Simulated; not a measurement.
# YbZn (CsCl type): zero-pressure volume and bulk modulus with LDA

Aim: take the cell of YbZn (CsCl type) to zero pressure with LDA, then fit an equation of state.

Method: DFT LDA, scalar-relativistic, plane waves, PAW.

**1. The starting structure**

Symmetry: Pm-3m, No. 221, cubic system. The conventional cell has a = 3.629 Å, b = 3.629 Å, c = 3.629 Å, α = 90.00°, β = 90.00°, γ = 90.00°. Yb (site symmetry m-3m) has 8 Zn at 3.14 Å as nearest neighbours. Zn (site symmetry m-3m) has 8 Yb at 3.14 Å as nearest neighbours.

As a file:

```
Yb Zn
1.0
     3.62900    0.00000    0.00000
     0.00000    3.62900    0.00000
     0.00000    0.00000    3.62900
Yb Zn
1 1
Direct
  0.00000 0.00000 0.00000
  0.50000 0.50000 0.50000
```

An earlier run on this cell at PBE gave -1.42 GPa at 23.896 Å³/atom (8×8×8 mesh), a metal on this mesh.

**2. At the given cell**

The input, input.yaml:

```yaml
crystal:
  lattice:
    - [3.6289993118, 0.0, 0.0]
    - [0.0, 3.6289993118, 0.0]
    - [0.0, 0.0, 3.6289993118]
  atoms:
    - { symbol: Yb, position: [0.0, 0.0, 0.0] }
    - { symbol: Zn, position: [0.5, 0.5, 0.5] }
basis:
  ecutwfc: 420
  ecutrho_ratio: 4
kpoints:
  mp_grid: { grid: [8, 8, 8] }
hamiltonian:
  xc: lda
scf:
  occupations: { method: gaussian, width: 0.05 }
output:
  forces: true
  stress: true
  eigenvalues: true
```

The run is started by

```console
> dft run input.yaml --threads 4 --pin off --max-ram 6144MiB --backend cpu --events-out ev --progress --plain --runs-dir out
```

The log of the run (excerpt; [...] marks lines left out):

```text
Warning: RAYON_NUM_THREADS=4 ignored (pool sized by the plan → 4); use --threads N
[...]
Pseudopotentials: kind: paw
Pseudopotential: Yb, paw, valence charge 24, recommended cutoff 420 eV (normal), Yb.paw
Pseudopotential: Zn, paw, valence charge 12, recommended cutoff 420 eV (normal), Zn.paw
Functional definition: SPW92
[...]
Crystal: 2 atoms, lattice volume = 47.793 Å³
Basis set: ecut = 420 eV, 925 PW (Γ)
Bands: 22, of which v1, the nominal top of the filled ones, is band 18 counted from 1 (17 counted from 0)
Symmetry: 48 space group operations
Space group: Pm-3m (ITA 221), of the structure as read, at distance tolerance 3.6e-5 Å
k-points: 35 of 512
[...]
SCF iter   1: F=—  HF=-16807.472960 eV  |F-HF|=—  |Δ(HF+E_count)|=         —  Δρ=2.16e-2  dr2=2.04e-1  ethr=1.77e-3  ⟨swp⟩=5.9  Hψ=3531  notcnv=0
[...]
SCF iter   9: F=-16807.447329 eV  HF=-16807.447329 eV  |F-HF|=4.82e-9  |Δ(HF+E_count)|=   3.58e-8  Δρ=3.32e-6  dr2=4.43e-9  ethr=2.41e-10  ⟨swp⟩=5.6  Hψ=3189  notcnv=0
[...]
SCF converged after 9 iterations
Free energy (F): -16807.447329 eV
[...]
E sigma→0 (E₀):  -16807.446114 eV
Entropy (-TS):   -0.002431 eV (-1.216 meV/atom)
Fermi energy:    10.927137 eV
[...]
--- Forces (eV/Å), atoms counted from 1 ---
  atom   1  Yb    -0.00000000    -0.00000000     0.00000000
  atom   2  Zn    -0.00000000     0.00000000     0.00000000
[...]
--- Stress (GPa, compression-positive) ---
       -6.527431       0.000000       0.000000
        0.000000      -6.527431       0.000000
        0.000000       0.000000      -6.527431
  P = ⅓ Tr σ = -6.5274 GPa (-65.274 kbar)
--- Band table (eV; the first three rows and the last of 35) ---
  k-point 0: bands = ["-40.4811", "-12.7261", "-12.7261", "-12.7261", "3.8177", "3.8177", "3.8688", "3.9782", "3.9782", "3.9782", "10.5537", "10.5537", "10.5537", "10.5553", "10.5553", "10.5553", "10.5981", "11.9987", "11.9987", "15.6931", "15.6931", "15.6931"]
[...]
```

Wall time 1.7 s (4 threads of Arm Neoverse N1, shared host); peak memory 0.35 GiB.

Read off: volume 23.896 Å³/atom, pressure -6.53 GPa, a metal on this mesh.

**3. Stepping to 22.856 Å³/atom**

Edit input.yaml of step 2 so:

```diff
@@ -2,5 +2,5 @@
   lattice:
-    - [3.6289993118, 0.0, 0.0]
-    - [0.0, 3.6289993118, 0.0]
-    - [0.0, 0.0, 3.6289993118]
+    - [3.5755766365, 0.0, 0.0]
+    - [0.0, 3.5755766365, 0.0]
+    - [0.0, 0.0, 3.5755766365]
   atoms:
```

The run is started by

```console
> dft run input.yaml --threads 4 --pin off --max-ram 6144MiB --backend cpu --events-out ev --progress --plain --runs-dir out
```

The log of the run (excerpt; [...] marks lines left out):

```text
Warning: RAYON_NUM_THREADS=4 ignored (pool sized by the plan → 4); use --threads N
[...]
[... 4 set-up lines as earlier in the session ...]
[...]
Crystal: 2 atoms, lattice volume = 45.713 Å³
Basis set: ecut = 420 eV, 895 PW (Γ)
Bands: 22, of which v1, the nominal top of the filled ones, is band 18 counted from 1 (17 counted from 0)
[... 2 set-up lines as earlier in the session ...]
k-points: 35 of 512
[...]
SCF iter   1: F=—  HF=-16807.547592 eV  |F-HF|=—  |Δ(HF+E_count)|=         —  Δρ=2.16e-2  dr2=1.91e-1  ethr=1.77e-3  ⟨swp⟩=6.0  Hψ=3553  notcnv=0
[...]
SCF iter   9: F=-16807.523900 eV  HF=-16807.523900 eV  |F-HF|=8.21e-9  |Δ(HF+E_count)|=   1.42e-7  Δρ=5.08e-6  dr2=7.16e-9  ethr=2.78e-10  ⟨swp⟩=6.0  Hψ=3505  notcnv=0
[...]
SCF converged after 9 iterations
Free energy (F): -16807.523900 eV
[...]
E sigma→0 (E₀):  -16807.522814 eV
Entropy (-TS):   -0.002173 eV (-1.087 meV/atom)
Fermi energy:    11.552829 eV
[...]
--- Forces (eV/Å), atoms counted from 1 ---
  atom   1  Yb    -0.00000000     0.00000000    -0.00000000
  atom   2  Zn     0.00000000    -0.00000000     0.00000000
[...]
--- Stress (GPa, compression-positive) ---
       -5.204932      -0.000000       0.000000
       -0.000000      -5.204932       0.000000
        0.000000       0.000000      -5.204932
  P = ⅓ Tr σ = -5.2049 GPa (-52.049 kbar)
--- Band table (eV; the first three rows and the last of 35) ---
  k-point 0: bands = ["-39.8355", "-12.0657", "-12.0657", "-12.0657", "4.3074", "4.3708", "4.3708", "4.5528", "4.5528", "4.5528", "11.1591", "11.1591", "11.1591", "11.1617", "11.1617", "11.1617", "11.2081", "12.5706", "12.5706", "16.4934", "16.4934", "16.4934"]
[...]
```

Wall time 1.4 s (4 threads of Arm Neoverse N1, shared host); peak memory 0.34 GiB.

This gives: volume 22.856 Å³/atom, pressure -5.20 GPa, a metal on this mesh.

**4. Stepping to 20.571 Å³/atom**

Edit input.yaml of step 3 so:

```diff
@@ -2,5 +2,5 @@
   lattice:
-    - [3.5755766365, 0.0, 0.0]
-    - [0.0, 3.5755766365, 0.0]
-    - [0.0, 0.0, 3.5755766365]
+    - [3.4521812864, 0.0, 0.0]
+    - [0.0, 3.4521812864, 0.0]
+    - [0.0, 0.0, 3.4521812864]
   atoms:
```

The run is started by

```console
> dft run input.yaml --threads 4 --pin off --max-ram 6144MiB --backend cpu --events-out ev --progress --plain --runs-dir out
```

The log of the run (excerpt; [...] marks lines left out):

```text
Warning: RAYON_NUM_THREADS=4 ignored (pool sized by the plan → 4); use --threads N
[...]
[... 4 set-up lines as earlier in the session ...]
[...]
Crystal: 2 atoms, lattice volume = 41.142 Å³
Basis set: ecut = 420 eV, 799 PW (Γ)
Bands: 22, of which v1, the nominal top of the filled ones, is band 18 counted from 1 (17 counted from 0)
[... 1 set-up line as earlier in the session ...]
Space group: Pm-3m (ITA 221), of the structure as read, at distance tolerance 3.5e-5 Å
k-points: 35 of 512
[...]
SCF iter   1: F=—  HF=-16807.630518 eV  |F-HF|=—  |Δ(HF+E_count)|=         —  Δρ=2.04e-2  dr2=1.44e-1  ethr=1.77e-3  ⟨swp⟩=5.9  Hψ=3598  notcnv=0
[...]
SCF iter   8: F=-16807.612640 eV  HF=-16807.612640 eV  |F-HF|=7.88e-8  |Δ(HF+E_count)|=   4.97e-8  Δρ=1.25e-5  dr2=3.67e-8  ethr=2.78e-10  ⟨swp⟩=7.9  Hψ=4222  notcnv=0
[...]
SCF converged after 8 iterations
Free energy (F): -16807.612640 eV
[...]
E sigma→0 (E₀):  -16807.611806 eV
Entropy (-TS):   -0.001668 eV (-0.834 meV/atom)
Fermi energy:    13.147524 eV
[...]
--- Forces (eV/Å), atoms counted from 1 ---
  atom   1  Yb     0.00000000     0.00000000     0.00000000
  atom   2  Zn     0.00000000    -0.00000000    -0.00000000
[...]
--- Stress (GPa, compression-positive) ---
       -0.532535       0.000000       0.000000
        0.000000      -0.532535       0.000000
       -0.000000       0.000000      -0.532535
  P = ⅓ Tr σ = -0.5325 GPa (-5.325 kbar)
--- Band table (eV; the first three rows and the last of 35) ---
  k-point 0: bands = ["-38.2058", "-10.3966", "-10.3966", "-10.3966", "5.4455", "5.7603", "5.7603", "6.0037", "6.0037", "6.0037", "12.6958", "12.6958", "12.6958", "12.7010", "12.7010", "12.7010", "12.7574", "14.0233", "14.0233", "18.5396", "18.5397", "18.5397"]
[...]
```

Run time: 1.8 s. Hardware: 4 threads of Arm Neoverse N1, shared host; peak memory 0.34 GiB.

Read off: volume 20.571 Å³/atom, pressure -0.53 GPa, a metal on this mesh.

**5. Stepping to 20.379 Å³/atom**

Edit input.yaml of step 4 so:

```diff
@@ -2,5 +2,5 @@
   lattice:
-    - [3.4521812864, 0.0, 0.0]
-    - [0.0, 3.4521812864, 0.0]
-    - [0.0, 0.0, 3.4521812864]
+    - [3.4414239234, 0.0, 0.0]
+    - [0.0, 3.4414239234, 0.0]
+    - [0.0, 0.0, 3.4414239234]
   atoms:
```

The run is started by

```console
> dft run input.yaml --threads 4 --pin off --max-ram 6144MiB --backend cpu --events-out ev --progress --plain --runs-dir out
```

The log of the run (excerpt; [...] marks lines left out):

```text
Warning: RAYON_NUM_THREADS=4 ignored (pool sized by the plan → 4); use --threads N
[...]
[... 4 set-up lines as earlier in the session ...]
[...]
Crystal: 2 atoms, lattice volume = 40.758 Å³
Basis set: ecut = 420 eV, 799 PW (Γ)
Bands: 22, of which v1, the nominal top of the filled ones, is band 18 counted from 1 (17 counted from 0)
[... 1 set-up line as earlier in the session ...]
Space group: Pm-3m (ITA 221), of the structure as read, at distance tolerance 3.4e-5 Å
k-points: 35 of 512
[...]
SCF iter   1: F=—  HF=-16807.630595 eV  |F-HF|=—  |Δ(HF+E_count)|=         —  Δρ=2.02e-2  dr2=1.39e-1  ethr=1.77e-3  ⟨swp⟩=5.9  Hψ=3548  notcnv=0
[...]
SCF iter   8: F=-16807.613273 eV  HF=-16807.613273 eV  |F-HF|=8.42e-8  |Δ(HF+E_count)|=   5.18e-8  Δρ=1.08e-5  dr2=2.91e-8  ethr=2.78e-10  ⟨swp⟩=7.7  Hψ=4176  notcnv=0
[...]
SCF converged after 8 iterations
Free energy (F): -16807.613273 eV
[...]
E sigma→0 (E₀):  -16807.612460 eV
Entropy (-TS):   -0.001627 eV (-0.813 meV/atom)
Fermi energy:    13.297298 eV
[...]
--- Forces (eV/Å), atoms counted from 1 ---
  atom   1  Yb     0.00000000    -0.00000000     0.00000000
  atom   2  Zn     0.00000000    -0.00000000     0.00000000
[...]
--- Stress (GPa, compression-positive) ---
        0.007623      -0.000000       0.000000
        0.000000       0.007623       0.000000
       -0.000000       0.000000       0.007623
  P = ⅓ Tr σ = 0.0076 GPa (0.076 kbar)
--- Band table (eV; the first three rows and the last of 35) ---
  k-point 0: bands = ["-38.0539", "-10.2408", "-10.2408", "-10.2408", "5.5539", "5.8895", "5.8895", "6.1391", "6.1391", "6.1391", "12.8398", "12.8398", "12.8398", "12.8452", "12.8452", "12.8452", "12.9027", "14.1594", "14.1594", "18.7323", "18.7323", "18.7323"]
[...]
```

Run time: 1.2 s. Hardware: 4 threads of Arm Neoverse N1, shared host; peak memory 0.34 GiB.

In short: volume 20.379 Å³/atom, pressure 0.01 GPa, metallic.

**6. Volume × 0.98 of the new zero**

Edit input.yaml of step 5 so:

```diff
@@ -2,5 +2,5 @@
   lattice:
-    - [3.4414239234, 0.0, 0.0]
-    - [0.0, 3.4414239234, 0.0]
-    - [0.0, 0.0, 3.4414239234]
+    - [3.4183264226, 0.0, 0.0]
+    - [0.0, 3.4183264226, 0.0]
+    - [0.0, 0.0, 3.4183264226]
   atoms:
```

The run is started by

```console
> dft run input.yaml --threads 4 --pin off --max-ram 6144MiB --backend cpu --events-out ev --progress --plain --runs-dir out
```

The log of the run (excerpt; [...] marks lines left out):

```text
Warning: RAYON_NUM_THREADS=4 ignored (pool sized by the plan → 4); use --threads N
[...]
[... 4 set-up lines as earlier in the session ...]
[...]
Crystal: 2 atoms, lattice volume = 39.943 Å³
Basis set: ecut = 420 eV, 751 PW (Γ)
Bands: 22, of which v1, the nominal top of the filled ones, is band 18 counted from 1 (17 counted from 0)
[... 2 set-up lines as earlier in the session ...]
k-points: 35 of 512
[...]
SCF iter   1: F=—  HF=-16807.626019 eV  |F-HF|=—  |Δ(HF+E_count)|=         —  Δρ=1.96e-2  dr2=1.27e-1  ethr=1.77e-3  ⟨swp⟩=5.9  Hψ=3591  notcnv=0
[...]
SCF iter   8: F=-16807.610117 eV  HF=-16807.610117 eV  |F-HF|=3.54e-9  |Δ(HF+E_count)|=   1.70e-7  Δρ=3.77e-6  dr2=5.67e-9  ethr=2.78e-10  ⟨swp⟩=7.7  Hψ=4193  notcnv=0
[...]
SCF converged after 8 iterations
Free energy (F): -16807.610117 eV
[...]
E sigma→0 (E₀):  -16807.609345 eV
Entropy (-TS):   -0.001545 eV (-0.772 meV/atom)
Fermi energy:    13.625066 eV
[...]
--- Forces (eV/Å), atoms counted from 1 ---
  atom   1  Yb    -0.00000000     0.00000000    -0.00000000
  atom   2  Zn     0.00000000    -0.00000000     0.00000000
[...]
--- Stress (GPa, compression-positive) ---
        1.254763       0.000000       0.000000
        0.000000       1.254763       0.000000
        0.000000       0.000000       1.254763
  P = ⅓ Tr σ = 1.2548 GPa (12.548 kbar)
--- Band table (eV; the first three rows and the last of 35) ---
  k-point 0: bands = ["-37.7219", "-9.9002", "-9.9002", "-9.9002", "5.7921", "6.1714", "6.1714", "6.4351", "6.4351", "6.4351", "13.1546", "13.1546", "13.1546", "13.1606", "13.1606", "13.1606", "13.2203", "14.4574", "14.4574", "19.1545", "19.1545", "19.1545"]
[...]
```

Run time: 1.2 s. Hardware: 4 threads of Arm Neoverse N1, shared host; peak memory 0.34 GiB.

Result: volume 19.971 Å³/atom, pressure 1.25 GPa, a metal on this mesh.

**7. Volume × 1.02 of the new zero**

Edit input.yaml of step 6 so:

```diff
@@ -2,5 +2,5 @@
   lattice:
-    - [3.4183264226, 0.0, 0.0]
-    - [0.0, 3.4183264226, 0.0]
-    - [0.0, 0.0, 3.4183264226]
+    - [3.4642154745, 0.0, 0.0]
+    - [0.0, 3.4642154745, 0.0]
+    - [0.0, 0.0, 3.4642154745]
   atoms:
```

The run is started by

```console
> dft run input.yaml --threads 4 --pin off --max-ram 6144MiB --backend cpu --events-out ev --progress --plain --runs-dir out
```

The log of the run (excerpt; [...] marks lines left out):

```text
Warning: RAYON_NUM_THREADS=4 ignored (pool sized by the plan → 4); use --threads N
[...]
[... 4 set-up lines as earlier in the session ...]
[...]
Crystal: 2 atoms, lattice volume = 41.573 Å³
Basis set: ecut = 420 eV, 799 PW (Γ)
Bands: 22, of which v1, the nominal top of the filled ones, is band 18 counted from 1 (17 counted from 0)
[... 2 set-up lines as earlier in the session ...]
k-points: 35 of 512
[...]
SCF iter   1: F=—  HF=-16807.628828 eV  |F-HF|=—  |Δ(HF+E_count)|=         —  Δρ=2.06e-2  dr2=1.49e-1  ethr=1.77e-3  ⟨swp⟩=5.9  Hψ=3621  notcnv=0
[...]
SCF iter   8: F=-16807.610426 eV  HF=-16807.610426 eV  |F-HF|=8.69e-8  |Δ(HF+E_count)|=   4.46e-8  Δρ=1.29e-5  dr2=4.00e-8  ethr=2.78e-10  ⟨swp⟩=8.0  Hψ=4229  notcnv=0
[...]
SCF converged after 8 iterations
Free energy (F): -16807.610426 eV
[...]
E sigma→0 (E₀):  -16807.609567 eV
Entropy (-TS):   -0.001716 eV (-0.858 meV/atom)
Fermi energy:    12.982165 eV
[...]
--- Forces (eV/Å), atoms counted from 1 ---
  atom   1  Yb    -0.00000000     0.00000000    -0.00000000
  atom   2  Zn     0.00000000    -0.00000000     0.00000000
[...]
--- Stress (GPa, compression-positive) ---
       -1.108297      -0.000000       0.000000
        0.000000      -1.108297       0.000000
        0.000000       0.000000      -1.108297
  P = ⅓ Tr σ = -1.1083 GPa (-11.083 kbar)
--- Band table (eV; the first three rows and the last of 35) ---
  k-point 0: bands = ["-38.3738", "-10.5688", "-10.5688", "-10.5688", "5.3261", "5.6175", "5.6175", "5.8540", "5.8540", "5.8540", "12.5368", "12.5368", "12.5368", "12.5417", "12.5417", "12.5417", "12.5970", "13.8729", "13.8729", "18.3270", "18.3270", "18.3270"]
[...]
```

Wall time 1.2 s (4 threads of Arm Neoverse N1, shared host); peak memory 0.34 GiB.

Read off: volume 20.787 Å³/atom, pressure -1.11 GPa, a metal on this mesh.

**8. Volume × 0.96 of the new zero**

Edit input.yaml of step 7 so:

```diff
@@ -2,5 +2,5 @@
   lattice:
-    - [3.4642154745, 0.0, 0.0]
-    - [0.0, 3.4642154745, 0.0]
-    - [0.0, 0.0, 3.4642154745]
+    - [3.3949124931, 0.0, 0.0]
+    - [0.0, 3.3949124931, 0.0]
+    - [0.0, 0.0, 3.3949124931]
   atoms:
```

The run is started by

```console
> dft run input.yaml --threads 4 --pin off --max-ram 6144MiB --backend cpu --events-out ev --progress --plain --runs-dir out
```

The log of the run (excerpt; [...] marks lines left out):

```text
Warning: RAYON_NUM_THREADS=4 ignored (pool sized by the plan → 4); use --threads N
[...]
[... 4 set-up lines as earlier in the session ...]
[...]
Crystal: 2 atoms, lattice volume = 39.128 Å³
Basis set: ecut = 420 eV, 751 PW (Γ)
Bands: 22, of which v1, the nominal top of the filled ones, is band 18 counted from 1 (17 counted from 0)
[... 2 set-up lines as earlier in the session ...]
k-points: 35 of 512
[...]
SCF iter   1: F=—  HF=-16807.614841 eV  |F-HF|=—  |Δ(HF+E_count)|=         —  Δρ=1.90e-2  dr2=1.14e-1  ethr=1.77e-3  ⟨swp⟩=5.9  Hψ=3586  notcnv=0
[...]
SCF iter   8: F=-16807.600271 eV  HF=-16807.600271 eV  |F-HF|=2.48e-8  |Δ(HF+E_count)|=   1.98e-7  Δρ=6.31e-6  dr2=9.67e-9  ethr=2.78e-10  ⟨swp⟩=7.8  Hψ=4304  notcnv=0
[...]
SCF converged after 8 iterations
Free energy (F): -16807.600271 eV
[...]
E sigma→0 (E₀):  -16807.599533 eV
Entropy (-TS):   -0.001475 eV (-0.737 meV/atom)
Fermi energy:    13.966396 eV
[...]
--- Forces (eV/Å), atoms counted from 1 ---
  atom   1  Yb    -0.00000000     0.00000000     0.00000000
  atom   2  Zn     0.00000000    -0.00000000    -0.00000000
[...]
--- Stress (GPa, compression-positive) ---
        2.646967       0.000000      -0.000000
       -0.000000       2.646967       0.000000
        0.000000       0.000000       2.646967
  P = ⅓ Tr σ = 2.6470 GPa (26.470 kbar)
--- Band table (eV; the first three rows and the last of 35) ---
  k-point 0: bands = ["-37.3773", "-9.5465", "-9.5465", "-9.5465", "6.0414", "6.4633", "6.4633", "6.7421", "6.7421", "6.7421", "13.4821", "13.4821", "13.4821", "13.4888", "13.4888", "13.4888", "13.5508", "14.7672", "14.7672", "19.5943", "19.5943", "19.5943"]
[...]
```

It took 1.2 s on 4 threads of Arm Neoverse N1, shared host; peak memory 0.34 GiB.

Read off: volume 19.564 Å³/atom, pressure 2.65 GPa, no gap.

**9. Volume × 1.04 of the new zero**

Edit input.yaml of step 8 so:

```diff
@@ -2,5 +2,5 @@
   lattice:
-    - [3.3949124931, 0.0, 0.0]
-    - [0.0, 3.3949124931, 0.0]
-    - [0.0, 0.0, 3.3949124931]
+    - [3.4867110105, 0.0, 0.0]
+    - [0.0, 3.4867110105, 0.0]
+    - [0.0, 0.0, 3.4867110105]
   atoms:
```

The run is started by

```console
> dft run input.yaml --threads 4 --pin off --max-ram 6144MiB --backend cpu --events-out ev --progress --plain --runs-dir out
```

The log of the run (excerpt; [...] marks lines left out):

```text
Warning: RAYON_NUM_THREADS=4 ignored (pool sized by the plan → 4); use --threads N
[...]
[... 4 set-up lines as earlier in the session ...]
[...]
Crystal: 2 atoms, lattice volume = 42.388 Å³
Basis set: ecut = 420 eV, 799 PW (Γ)
Bands: 22, of which v1, the nominal top of the filled ones, is band 18 counted from 1 (17 counted from 0)
[... 2 set-up lines as earlier in the session ...]
k-points: 35 of 512
[...]
SCF iter   1: F=—  HF=-16807.621866 eV  |F-HF|=—  |Δ(HF+E_count)|=         —  Δρ=2.09e-2  dr2=1.59e-1  ethr=1.77e-3  ⟨swp⟩=5.8  Hψ=3597  notcnv=0
[...]
SCF iter   9: F=-16807.602198 eV  HF=-16807.602198 eV  |F-HF|=1.96e-9  |Δ(HF+E_count)|=   4.24e-8  Δρ=2.58e-6  dr2=2.97e-9  ethr=2.52e-10  ⟨swp⟩=5.4  Hψ=3024  notcnv=0
[...]
SCF converged after 9 iterations
Free energy (F): -16807.602198 eV
[...]
E sigma→0 (E₀):  -16807.601293 eV
Entropy (-TS):   -0.001810 eV (-0.905 meV/atom)
Fermi energy:    12.678982 eV
[...]
--- Forces (eV/Å), atoms counted from 1 ---
  atom   1  Yb    -0.00000000     0.00000000     0.00000000
  atom   2  Zn     0.00000000    -0.00000000    -0.00000000
[...]
--- Stress (GPa, compression-positive) ---
       -2.107067       0.000000       0.000000
        0.000000      -2.107067       0.000000
        0.000000      -0.000000      -2.107067
  P = ⅓ Tr σ = -2.1071 GPa (-21.071 kbar)
--- Band table (eV; the first three rows and the last of 35) ---
  k-point 0: bands = ["-38.6825", "-10.8851", "-10.8851", "-10.8851", "5.1080", "5.3553", "5.3553", "5.5795", "5.5795", "5.5795", "12.2450", "12.2450", "12.2450", "12.2494", "12.2494", "12.2494", "12.3028", "13.5971", "13.5971", "17.9374", "17.9374", "17.9374"]
[...]
```

It took 1.3 s on 4 threads of Arm Neoverse N1, shared host; peak memory 0.34 GiB.

In short: volume 21.194 Å³/atom, pressure -2.11 GPa, metallic.

**10. Energy and pressure against volume**

Energies have the smearing extrapolated to zero and count from the lowest point.

```
volume (Å³/atom)  energy (meV/atom)  pressure (GPa)
          19.564               6.46            2.65
          19.971               1.56            1.25
          20.379               0.00            0.01
          20.787               1.45           -1.11
          21.194               5.58           -2.11
```

volume (Å³/atom), energy (meV/atom) and a bar:
```
    19.56        6.5 ##############################
    19.97        1.6 #######
    20.38        0.0 
    20.79        1.4 #######
    21.19        5.6 ##########################
```

**11. Summary of results**

| quantity | value |
| --- | --- |
| V0 | 20.379 Å³/atom |
| B0 | 59 GPa |
| gap on the mesh | none (metal) |
| time in all | 11 s |

**Reading.** LDA puts the minimum at 20.38 Å³/atom, -14.7 % from the cell given, which stood at -1.4 GPa under PBE, with a bulk modulus of 59 GPa. The PAW datasets were made for PBE. Spin polarisation wasn't allowed in this run. No U acts on the 4f shell, so its levels can lie too near the Fermi level. Spin–orbit coupling is left out, though the cell holds Yb; it splits the 4f levels.
